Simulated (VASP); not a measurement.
# Ti2C (Fd-3m) in VASP: elastic constants with PBE

Aim: the elastic constants of Ti2C with PBE.

Program: VASP 6.6.1. These are calculated values, not measurements. Logs are shortened: lines on timing, memory, paths and dates and some standing lists are left out, and cuts for length are marked.

### 1 The crystal as given

It takes space group Fd-3m (No. 227, cubic). The conventional cell has a = 8.637 Å, b = 8.637 Å, c = 8.637 Å, α = 90.00°, β = 90.00°, γ = 90.00°. Around Ti (site symmetry 3m) lie 3 C at 2.11 Å. Around C (site symmetry -3m) lie 6 Ti at 2.11 Å.

The cell was built by a generator and needn't be a form met in nature.

### 2 Elastic constants, PBE

POSCAR reads:

```
Ti2C
1.0
    0.0000000000      4.3186100000      4.3186100000
    4.3186100000      0.0000000000      4.3186100000
    4.3186100000      4.3186100000      0.0000000000
Ti C
8 4
Direct
    0.8811840000      0.8811840000      0.8811840000
    0.8811840000      0.3564490000      0.8811840000
    0.8811840000      0.8811840000      0.3564490000
    0.3688160000      0.3688160000      0.8935510000
    0.3688160000      0.8935510000      0.3688160000
    0.3564490000      0.8811840000      0.8811840000
    0.3688160000      0.3688160000      0.3688160000
    0.8935510000      0.3688160000      0.3688160000
    0.1250000000      0.6250000000      0.1250000000
    0.1250000000      0.1250000000      0.6250000000
    0.6250000000      0.1250000000      0.1250000000
    0.1250000000      0.1250000000      0.1250000000
```

INCAR.step1 reads:

```
ALGO = Normal
EDIFF = 1E-8
EDIFFG = -0.002
ENCUT = 520
GGA = PE
IBRION = 2
ISIF = 3
ISMEAR = 0
KPAR = 8
LASPH = T
LCHARG = F
LREAL = F
LWAVE = F
NELM = 100
NSW = 40
PREC = Accurate
SIGMA = 0.1
```

INCAR.step2 reads:

```
ALGO = Normal
EDIFF = 1E-8
ENCUT = 520
GGA = PE
IBRION = 6
ISIF = 3
ISMEAR = 0
KPAR = 8
LASPH = T
LCHARG = F
LREAL = F
LWAVE = F
NELM = 100
NFREE = 2
NSW = 1
POTIM = 0.015
PREC = Accurate
SIGMA = 0.1
```

KPOINTS reads:

```
k-points
0
Gamma
  6 6 6
```

Potentials or basis: VASP PAW PBE potentials, release 64 (Ti_sv, C).

Started as:

```sh
> cat potpaw_PBE.64/Ti_sv/POTCAR potpaw_PBE.64/C/POTCAR > POTCAR
> cp INCAR.step1 INCAR
> mpirun -np 8 vasp_std > vasp.out
> cp CONTCAR POSCAR
> cp INCAR.step2 INCAR
> mpirun -np 8 vasp_std > vasp.out
```

OUTCAR:

```text
EDIFF = 1E-8
   ENCUT = 520
   GGA = PE
   IBRION = 6
   ISIF = 3
   ISMEAR = 0
   LASPH = T
   LREAL = F
   NELM = 100
   NFREE = 2
   NSW = 1
   POTIM = 0.015
   PREC = Accurate

 ion  position               nearest neighbor table
   1  0.881  0.881  0.881-   9 2.11  10 2.11  11 2.11   2 2.90   3 2.90   6 2.90
   2  0.881  0.356  0.881-  12 2.11  11 2.11  10 2.11   1 2.90   3 2.90   6 2.90
   3  0.881  0.881  0.356-  12 2.11  11 2.11   9 2.11   1 2.90   2 2.90   6 2.90
   4  0.369  0.369  0.894-  12 2.11  11 2.11   9 2.11   5 2.90   7 2.90   8 2.90
   5  0.369  0.894  0.369-  12 2.11  11 2.11  10 2.11   4 2.90   7 2.90   8 2.90
   6  0.356  0.881  0.881-  12 2.11   9 2.11  10 2.11   1 2.90   2 2.90   3 2.90
   7  0.369  0.369  0.369-   9 2.11  10 2.11  11 2.11   4 2.90   5 2.90   8 2.90
   8  0.894  0.369  0.369-  12 2.11   9 2.11  10 2.11   4 2.90   5 2.90   7 2.90
   9  0.125  0.625  0.125-   1 2.11   7 2.11   6 2.11   8 2.11   4 2.11   3 2.11
  10  0.125  0.125  0.625-   1 2.11   7 2.11   5 2.11   6 2.11   2 2.11   8 2.11
  11  0.625  0.125  0.125-   1 2.11   7 2.11   5 2.11   2 2.11   3 2.11   4 2.11
  12  0.125  0.125  0.125-   2 2.11   3 2.11   4 2.11   5 2.11   6 2.11   8 2.11

  LATTYP: Found a face centered cubic cell.
 ALAT       =     8.6364023733

  Lattice vectors:

 A1 = (   0.0000000000,   4.3182011867,   4.3182011867)
 A2 = (   4.3182011867,   0.0000000000,   4.3182011867)
 A3 = (   4.3182011867,   4.3182011867,   0.0000000000)

Analysis of symmetry for initial positions (statically):
=====================================================================
 Subroutine PRICEL returns:
 Original cell was already a primitive cell.

 Routine SETGRP: Setting up the symmetry group for a
 face centered cubic supercell.

 Subroutine GETGRP returns: Found 48 space group operations
 (whereof 24 operations were pure point group operations)
 out of a pool of 48 trial point group operations.

The static configuration has the point symmetry T_d .
 The point group associated with its full space group is O_h .

Analysis of symmetry for dynamics (positions and initial velocities):
=====================================================================
 Subroutine PRICEL returns:
 Original cell was already a primitive cell.

 Routine SETGRP: Setting up the symmetry group for a
 face centered cubic supercell.

 Subroutine GETGRP returns: Found 48 space group operations
 (whereof 24 operations were pure point group operations)
 out of a pool of 48 trial point group operations.

The dynamic configuration has the point symmetry T_d .
 The point group associated with its full space group is O_h .

 Subroutine INISYM returns: Found 48 space group operations
 (whereof 24 operations are pure point group operations),
 and found     1 'primitive' translations

----------------------------------------------------------------------------------------

                                     Primitive cell

  volume of cell :     161.0418

  direct lattice vectors                    reciprocal lattice vectors
     0.000000000  4.318201187  4.318201187    -0.115788954  0.115788954  0.115788954
     4.318201187  0.000000000  4.318201187     0.115788954 -0.115788954  0.115788954
     4.318201187  4.318201187  0.000000000     0.115788954  0.115788954 -0.115788954

  length of vectors
     6.106858683  6.106858683  6.106858683     0.200552352  0.200552352  0.200552352

  position of ions in fractional coordinates (direct lattice)
     0.881175129  0.881175129  0.881175129
     0.881175129  0.356475612  0.881175129
     0.881175129  0.881175129  0.356475612
     0.368824871  0.368824871  0.893524388
     0.368824871  0.893524388  0.368824871
     0.356475612  0.881175129  0.881175129
     0.368824871  0.368824871  0.368824871
     0.893524388  0.368824871  0.368824871
     0.125000000  0.625000000  0.125000000
     0.125000000  0.125000000  0.625000000
     0.625000000  0.125000000  0.125000000
     0.125000000  0.125000000  0.125000000

  ion indices of the primitive-cell ions
   primitive index   ion index
                 1           1
                 2           2
                 3           3
                 4           4
[... 94 lines left out ...]
  Thomas-Fermi vector in A             =   2.568056
   LORBIT       =      0    0 simple, 1 ext, 2 COOP (PROOUT), +10 PAW based schemes
   GGA     = PE    functional components
   LHFCALC =     F    Hartree Fock is set to
   AEXX    =    0.0000 exact exchange contribution
   IVDW    =     0    specifies the selected vdW correction
   LEPSILON=     F    determine dielectric tensor
   LRPA    =     F    only Hartree local field effects (RPA)
 finite differences with symmetry
 non-spin polarized calculation
 Gauss-broadening in eV      SIGMA  =   0.10
  energy-cutoff  :      520.00
  volume of cell :      161.04
 maximum number of plane-waves:      4356
 NGX is ok and might be reduce to    48
   NGX = 23   NGY = 23   NGZ = 23

--------------------------------------- Ionic step        1  -------------------------------------------

 number of electron     112.0000002 magnetization

 Free energy of the ion-electron system (eV)
  ---------------------------------------------------
  ext. energy  EPLUGINS =         0.00000000
  ---------------------------------------------------
  free energy    TOTEN  =      -107.48274180 eV

  energy without entropy =     -107.45856214  energy(sigma->0) =     -107.47065197

------------------------ aborting loop because EDIFF is reached ----------------------------------------

  FORCE on cell =-STRESS in cart. coord.  units (eV):
  Direction    XX          YY          ZZ          XY          YZ          ZX
  --------------------------------------------------------------------------------------
  -------------------------------------------------------------------------------------
  Total       -0.0007650     -0.0007650     -0.0007650      0.0000000      0.0000000      0.0000000
  in kB       -0.0076112     -0.0076112     -0.0076112      0.0000000      0.0000000      0.0000000
  external PRESSURE =      -0.0076112 kB  Pullay stress =       0.0000000 kB
[... 119 lines left out ...]
  FREE ENERGIE OF THE ION-ELECTRON SYSTEM (eV)
  ---------------------------------------------------
  free  energy   TOTEN  =      -107.4396706357 eV

  energy  without entropy=     -107.4159294520  energy(sigma->0) =     -107.42780004

[... ionic steps 4 to 14 ...]

--------------------------------------- Ionic step       15  -------------------------------------------

 number of electron     112.0000002 magnetization

------------------------ aborting loop because EDIFF is reached ----------------------------------------
[... 87 lines left out ...]
--------------------------------------- Ionic step       17  -------------------------------------------

 number of electron     112.0000002 magnetization

 Free energy of the ion-electron system (eV)
  ---------------------------------------------------
  ext. energy  EPLUGINS =         0.00000000
  ---------------------------------------------------
  free energy    TOTEN  =      -107.48091887 eV

  energy without entropy =     -107.45674055  energy(sigma->0) =     -107.46882971

 E-fermi :   8.1177     XC(G=0): -11.7233

 val. band max:        8.1083332162   @ k =  -0.3333  -0.1667  -0.1667
 cond. band min:       8.1584281399   @ k =   0.3333   0.0000  -0.3333
 fundamental gap:      0.0500949237
 Fermi energy:         8.1177341413

 k-point     1 :       0.0000    0.0000    0.0000
  band No.  band energies     occupation
      1     -48.6182      2.00000
      2     -48.5464      2.00000
      3     -48.5368      2.00000
      4     -48.5361      2.00000
      5     -48.5361      2.00000
      6     -48.5125      2.00000
[... 1669 lines left out ...]
     66      10.2451      0.00000
     67      10.5238      0.00000

 [... further k-points ...]

------------------------ aborting loop because EDIFF is reached ----------------------------------------

  FORCE on cell =-STRESS in cart. coord.  units (eV):
  Direction    XX          YY          ZZ          XY          YZ          ZX
  --------------------------------------------------------------------------------------
  -------------------------------------------------------------------------------------
  Total        0.0086705     -0.0002476     -0.0002476     -0.0005957      0.0000607      0.0005957
  in kB        0.0862617     -0.0024632     -0.0024632     -0.0059264      0.0006041      0.0059263
  external PRESSURE =       0.0271118 kB  Pullay stress =       0.0000000 kB
[... 27 lines left out ...]
  FREE ENERGIE OF THE ION-ELECTRON SYSTEM (eV)
  ---------------------------------------------------
  free  energy   TOTEN  =      -107.4809188724 eV

  energy  without entropy=     -107.4567405546  energy(sigma->0) =     -107.46882971

 INTERNAL STRAIN TENSORS FROM STRAINED CELLS
 ============================================

 INTERNAL STRAIN TENSOR FOR ION    1 for displacements in x,y,z  (eV/Angst):
          X           Y           Z          XY          YZ          ZX
  --------------------------------------------------------------------------------
  x    17.27714     0.90416     0.90567     2.97007     0.93195     2.96809
  y     0.90566    17.27671     0.90567     2.97029     2.96776     0.93158
  z     0.90566     0.90416    17.27710     0.92986     2.96797     2.96783

 INTERNAL STRAIN TENSORS FROM DISPLACED ATOMS
 ============================================

 INTERNAL STRAIN TENSOR FOR ION    1 for displacements in x,y,z  (eV/Angst):
          X           Y           Z          XY          YZ          ZX
  --------------------------------------------------------------------------------
  x    17.23217     0.90991     0.90991     2.96902     0.93543     2.96902
  y     0.90991    17.23217     0.90991     2.96902     2.96902     0.93543
  z     0.90991     0.90991    17.23217     0.93543     2.96902     2.96902
[... 8 lines left out ...]
 INTERNAL STRAIN TENSOR FOR ION   12 for displacements in x,y,z  (eV/Angst):
          X           Y           Z          XY          YZ          ZX
  --------------------------------------------------------------------------------
  x     0.00000    -0.00000    -0.00000    -0.00000     0.00000    -0.00000
  y    -0.00000     0.00000    -0.00000    -0.00000    -0.00000     0.00000
  z    -0.00000    -0.00000     0.00000     0.00000    -0.00000    -0.00000

 Eigenvectors and eigenvalues of the dynamical matrix
   1 f  =   21.123330 THz   132.721799 2PiTHz  704.598458 cm-1    87.359036 meV
   2 f  =   20.529528 THz   128.990826 2PiTHz  684.791330 cm-1    84.903266 meV
   3 f  =   20.529528 THz   128.990826 2PiTHz  684.791330 cm-1    84.903266 meV
   4 f  =   20.529528 THz   128.990826 2PiTHz  684.791330 cm-1    84.903266 meV
   5 f  =   18.408228 THz   115.662306 2PiTHz  614.032381 cm-1    76.130278 meV
   6 f  =   18.408228 THz   115.662306 2PiTHz  614.032381 cm-1    76.130278 meV
[... 25 lines left out ...]
  32 f  =    6.411235 THz    40.282975 2PiTHz  213.855768 cm-1    26.514724 meV
  33 f  =    6.411235 THz    40.282975 2PiTHz  213.855768 cm-1    26.514724 meV
  34 f/i=    0.001105 THz     0.006942 2PiTHz    0.036851 cm-1     0.004569 meV
  35 f/i=    0.001105 THz     0.006942 2PiTHz    0.036851 cm-1     0.004569 meV
  36 f/i=    0.001105 THz     0.006942 2PiTHz    0.036851 cm-1     0.004569 meV

 ELASTIC MODULI CONTR FROM IONIC RELAXATION (kBar)
 Direction    XX          YY          ZZ          XY          YZ          ZX
 --------------------------------------------------------------------------------
 XX       -1594.2708    175.7327    175.7327     -0.0000      0.0000     -0.0000
 YY         175.7327  -1594.2708    175.7327      0.0000      0.0000     -0.0000
 ZZ         175.7327    175.7327  -1594.2708     -0.0000      0.0000     -0.0000
 XY          -0.0000      0.0000      0.0000    -96.6622     -0.0000     -0.0000
 YZ           0.0000      0.0000      0.0000     -0.0000    -96.6622      0.0000
 ZX          -0.0000      0.0000      0.0000     -0.0000      0.0000    -96.6622
 --------------------------------------------------------------------------------

 TOTAL ELASTIC MODULI (kBar)
 Direction    XX          YY          ZZ          XY          YZ          ZX
 --------------------------------------------------------------------------------
 XX        2029.8336   1083.3583   1083.3583     -0.0000      0.0000     -0.0000
 YY        1083.3583   2029.8336   1083.3583      0.0000      0.0000     -0.0000
 ZZ        1083.3583   1083.3583   2029.8336     -0.0000      0.0000     -0.0000
 XY          -0.0000      0.0000      0.0000   1142.8574     -0.0000     -0.0000
 YZ           0.0000      0.0000      0.0000     -0.0000   1142.8574      0.0000
 ZX          -0.0000      0.0000      0.0000     -0.0000      0.0000   1142.8574
 --------------------------------------------------------------------------------
```

Wall time 34 min (8 MPI ranks of Intel Xeon 6975P-C (Granite Rapids), shared host); peak memory 1.1 GiB.

What came out:

| Property | Result |
| --- | --- |
| Elastic constants C11, C12, C44 | 203, 108, 114 GPa |
| Voigt bulk modulus | 140 GPa |
| Highest phonon frequency at Γ, LO-TO splitting left out | 705 cm⁻¹ |

Phonon frequencies in cm⁻¹ (negative: imaginary):
```
              q point                                                                                                                                frequencies
(0.000, 0.000, 0.000)  0 0 0 214 214 214 240 240 240 245 245 245 257 257 261 261 266 266 266 323 336 336 336 363 576 576 576 598 598 598 614 614 685 685 685 705
```

Elastic tensor in Voigt notation (GPa, in the Cartesian axes of the cell as first typed):
```
203 108 108   0   0   0
108 203 108   0   0   0
108 108 203   0   0   0
  0   0   0 114   0   0
  0   0   0   0 114   0
  0   0   0   0   0 114
```

Clamped-ion elastic tensor (GPa):
```
362  91  91   0   0   0
 91 362  91   0   0   0
 91  91 362   0   0   0
  0   0   0 124   0   0
  0   0   0   0 124   0
  0   0   0   0   0 124
```
